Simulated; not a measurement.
SrTe built on the CsCl prototype, relaxed with r2SCAN: the symmetry is Pm-3m (No. 221, cubic); conventional cell a = 4.079 Å, 33.93 Å³ an atom. Sr is surrounded by 8 Te at 3.53 Å; Te is surrounded by 8 Sr at 3.53 Å. The cell was then strained (x, y and z are the cube axes), with the atoms relaxed again; stress is positive in compression. These are computed values for a spin-unpolarised cell that may be hypothetical; none is a measurement.

- Uniaxial -1.35 % along x, other directions held: r2SCAN's stress changes by +1.50 GPa along the strain and +0.06 GPa across it.
- Isotropic -0.84 % on every length: the pressure changes by +1.02 GPa, and the HSE06 gap (M) goes from 1.082 to 1.043 eV.
- Epitaxial strain of -0.98 % in the (001) plane: the free normal strain is +0.07 % and the in-plane stress changes by +1.13 GPa.
- Uniaxial strain of +0.66 % along [111], atoms relaxed: the xy stress changes by -0.012 GPa.

**Estimate C₁₁, C₁₂ and the bulk modulus from the uniaxial step.** With compression positive, C₁₁ ≈ −Δσ∥/ε = (-1.50)/(-0.0135) = 111 GPa and C₁₂ ≈ (-0.06)/(-0.0135) = 4 GPa; B = (C₁₁ + 2C₁₂)/3 = 40 GPa. A one-sided step carries third-order terms: it reads high by some per cent.

**What bulk modulus does the isotropic step give?** Δ ln V = 3 ln(0.9916) = -0.0253, so B ≈ −ΔP/Δ ln V = 40 GPa, against 40 GPa from C₁₁ and C₁₂; one-sided steps of finite size carry third-order terms.

**Give the volume deformation potential of that gap and its pressure coefficient.** a_V = ΔE_g/Δ ln V = (-0.039)/(-0.0253) = +1.54 eV; dE_g/dP = −a_V/B = -38 meV/GPa, with HSE06's gap and r2SCAN's modulus.

**What do the film's normal strain and stress say about the elastic constants?** ε⊥/ε∥ = (+0.0007)/(-0.0098) = -0.07, which linear elasticity sets to −2C₁₂/C₁₁ = -0.08 from the uniaxial step. The biaxial modulus is M = −Δσ/ε∥ = 115 GPa (C₁₁ + C₁₂ − 2C₁₂²/C₁₁ = 115 GPa).

**How much elastic energy does the film store, with 33.93 Å³ an atom?** u = M ε∥² = −Δσ ε∥ = -1.13 × (-0.0098) = 0.0111 GPa, and 1 GPa Å³ is 6.2415 meV: 2.35 meV an atom. The total energies of the two runs differ by 2.25 meV an atom.

**Estimate C₄₄.** A strain ε along [111] has ε_xy = ε/3 = +0.00220, an engineering shear of 2ε/3, so C₄₄ ≈ −Δσ_xy/(2ε/3) = 3 GPa, atoms relaxed.

No spin-orbit coupling is included; it can move band edges with weight on the heavy atoms by tenths of an eV.

Where an edge lies off the special points, it is a point of the mesh or the k point where a search put PBE's edge or least direct gap, reused for the other functionals, whose own edges may lie a little apart.

The meshes of the hybrids are coarse, so their gaps aren't converged to the digits shown.

Run times: 11 timed runs behind this (inputs of 2 atoms) took 0.8 to 27 s of wall time each (median 5.1 s), on 2 to 4 threads of Arm Neoverse V1 (where recorded). Of these: PBE band structure, 1.9 s on 2 threads; r2SCAN single point (5 runs), 0.8 to 8.8 s each on 2 to 4 threads; PBE relaxation, 4.2 s on 2 threads; r2SCAN relaxation, 5.1 s on 2 threads; HSE06 single point (2 runs), 8 to 27 s each on 2 to 4 threads. Launch command of the longest: `dft run input.yaml --threads 2 --pin off --max-ram 2211MiB --backend cpu --events-out ev --progress --plain --runs-dir out`. Each time covers all that its run computed. Some hosts were shared, and the program was a development build.
